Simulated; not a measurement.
## YbBi: from a first guess to the relaxed rocksalt type

First guess:

```
CELL_PARAMETERS angstrom
0.00000 3.21951 3.21951
3.21951 0.00000 3.21951
3.21951 3.21951 0.00000
ATOMIC_POSITIONS crystal
Yb 0.00000 0.00000 0.00000
Bi 0.50000 0.50000 0.50000
```

All numbers below come from DFT, PBE, PAW with the program's default frozen-core files, scalar-relativistic.

Cell and atoms relax within the symmetry of the start on a 10×10×10 k mesh with 0.08 eV Fermi–Dirac smearing.

The start is built from a prototype, known or not as a phase of this compound; the cutoff is 420 eV.

Semilocal functionals without a Hubbard term describe localised f shells poorly; where the shell is localised, the real material differs.

Spin–orbit coupling is left out, though it moves levels of the heavy atoms by tenths of an eV or more.

Q: What is the pressure of the first guess?

A: -0.68 GPa.

Q: What does it relax to?

A: a = 6.399 Å, b = 6.399 Å, c = 6.399 Å, α = 90.00°, β = 90.00°, γ = 90.00° (conventional cell), 32.75 Å³ per atom:
```cif
data_structure
_symmetry_space_group_name_H-M 'Fm-3m'
_symmetry_Int_Tables_number 225
_cell_length_a 6.3989
_cell_length_b 6.3989
_cell_length_c 6.3989
_cell_angle_alpha 90.000
_cell_angle_beta 90.000
_cell_angle_gamma 90.000
_cell_volume 262.00
loop_
_atom_site_label
_atom_site_type_symbol
_atom_site_symmetry_multiplicity
_atom_site_Wyckoff_symbol
_atom_site_fract_x
_atom_site_fract_y
_atom_site_fract_z
_atom_site_occupancy
Yb1 Yb 4 a 0.00000 0.00000 0.00000 1
Bi1 Bi 4 b 0.50000 0.00000 0.00000 1
```

Q: How much energy does the relaxation release?

A: 1 meV/atom.

The run behind this (2 atoms in its input) needed 15 s of wall time on one thread (processor not recorded). Command: `dft run input.yaml --threads 1 --pin off --max-ram 2048MiB --backend cpu --events-out ev --progress --plain --runs-dir out`. The program was a development build.
